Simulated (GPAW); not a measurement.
Runs of GPAW 26.7.0 on Si. The structure is hexagonal, space group P6/mmm (No. 191). Conventional cell: a = 4.121 Å, b = 4.121 Å, c = 2.655 Å, α = 90.00°, β = 90.00°, γ = 120.00°. Si (site symmetry -6m2) is surrounded by 5 Si at 2.38 to 2.65 Å. The cell was built by a generator and needn't be a form met in nature.

```csv
task,level,potentials or basis,cell,eigensolver,optimizer,fmax,max steps,convergence,gap on the mesh (eV),pressure (GPa),relaxed volume (Å³/atom)
relaxation of cell and atoms,BLYP,"PAW data sets generated in the run's folder for this functional, pw",relaxed,davidson,LBFGS,0.02 eV/Å,40,density=1e-05 forces=0.0001,none,0.0,(b)
relaxation of cell and atoms,revPBE,"the program's PAW data sets (release 1.2.1) made for this functional, pw",relaxed,-,BFGS,0.02 eV/Å,100,density=1e-05 forces=0.0001,none,0.1,19.82
band structure,revPBE,"the program's PAW data sets (release 1.2.1) made for this functional, pw",as given,-,-,-,-,-,-,1.3,-
relaxation of cell and atoms,RPBE,"the program's PAW data sets (release 1.2.1) made for this functional, pw",relaxed,-,BFGS,0.01 eV/Å,100,density=1e-05 forces=0.0001,none,0.0,(a)
band structure,BLYP,"PAW data sets generated in the run's folder for this functional, pw",as given,davidson,-,-,-,-,-,4.2,-
```

Alike in all rows: no spin polarisation; k mesh 8 × 8 × 10; cutoff (eV) 600; smearing fermi-dirac 0.05 eV.

Question: Estimate the missing entries.

Answer: (a) 19.92; (b) 20.68.

Caveats: the real-space grid changes only in steps as the cell moves (some runs).

A gap of «none» marks a metal or a gap under the smearing width.

Wall times with 2 atoms in the input: BLYP band structure, 39 s; revPBE band structure, 48 s; revPBE cell relaxation, 72 s; RPBE cell relaxation, 1.8 min; BLYP cell relaxation, 1.9 min. They ran on one thread of Arm Neoverse V1. The times give a sense of scale, and aren't a controlled comparison. The hosts were shared with other jobs, which can slow a run.
